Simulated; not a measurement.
# ZrRu (CsCl type): other levels of theory at one geometry

The task here is to estimate one member of a computed series from the others.

Program: an electronic-structure code. Level of theory: DFT at several levels, plane waves, PAW. These are calculated values, not measurements.

2 further runs of the same task are left out: 2 that didn't finish.

## The starting structure

Symmetry: Pm-3m, No. 221, cubic system. Conventional cell: a = 3.270 Å, b = 3.270 Å, c = 3.270 Å, α = 90.00°, β = 90.00°, γ = 90.00°. Zr (site symmetry m-3m) has 8 Ru at 2.83 Å as nearest neighbours. Ru (site symmetry m-3m) has 8 Zr at 2.83 Å as nearest neighbours.

Structure file:

```
CELL_PARAMETERS angstrom
3.27038 0.00000 0.00000
0.00000 3.27038 0.00000
0.00000 0.00000 3.27038
ATOMIC_POSITIONS crystal
Zr 0.00000 0.00000 0.00000
Ru 0.50000 0.50000 0.50000
```

An earlier run at PBE left this cell at 17.489 Å³/atom and 0.00 GPa (10×10×10 mesh), a metal on this mesh.

Levels to run: PBE+SOC; r²SCAN; PBEsol; LDA; HSE06. Hardware: 2 threads of Arm Neoverse V1, shared host.

Set-up of the first run:

Contents of input.yaml:

```yaml
crystal:
  lattice:
    - [3.2703753261, 0.0, 0.0]
    - [0.0, 3.2703753261, 0.0]
    - [0.0, 0.0, 3.2703753261]
  atoms:
    - { symbol: Zr, position: [0.0, 0.0, 0.0] }
    - { symbol: Ru, position: [0.5, 0.5, 0.5] }
basis:
  ecutwfc: 420
  ecutrho_ratio: 4
kpoints:
  mp_grid: { grid: [10, 10, 10] }
hamiltonian:
  xc: pbe
scf:
  occupations: { method: gaussian, width: 0.05 }
output:
  forces: true
  stress: true
  eigenvalues: true
  populations: true
  dos: { projected: true, de: 0.02 }
  write_density: true
  write_potential: true
  elf: true
  volumetric_format: npy
magnetization:
  noncollinear: true
  spin_orbit: true
```

Started as:

```sh
$ dft run input.yaml --threads 2 --pin off --max-ram 2662MiB --backend cpu --events-out ev --progress --plain --runs-dir out
```

Steps of the session up to this table: PBE+SOC; r²SCAN; PBEsol; LDA; HSE06.

One table of the session follows, with a row left open; its other results are not shown here.

```
  level  pressure (GPa)
    PBE             0.0
    LDA           -10.6
 PBEsol            -6.5
PBE+SOC             0.1
 r²SCAN            -1.8
  HSE06               ?
```

Estimate the missing values for HSE06.

**Answer.** pressure (GPa): -2.8. In the column «pressure (GPa)» it lies between PBEsol (-6.5) and r²SCAN (-1.8).

The pressure runs from -10.6 GPa (LDA) to 0.1 GPa (PBE+SOC); a negative pressure means that level wants a smaller cell, a positive one a larger cell. Total energies of different levels have different zeros and can't be compared.

Limits of these values: Warnings in the runs' records: filled band counts differ across k points, stress scf threshold loose, stress exchange threshold loose.

Wall time of the runs with 2 atoms in the input: LDA single point, 1.3 s; PBEsol single point, 1.3 s; r2SCAN single point, 3 s; PBE single point, 8.4 s; PBE single point with spin-orbit coupling, 9.4 s; HSE06 single point, 26 s. They ran on 2 threads of Arm Neoverse V1. The times give a sense of scale, and aren't a controlled comparison. The machines were shared with other jobs. The program was a development build.
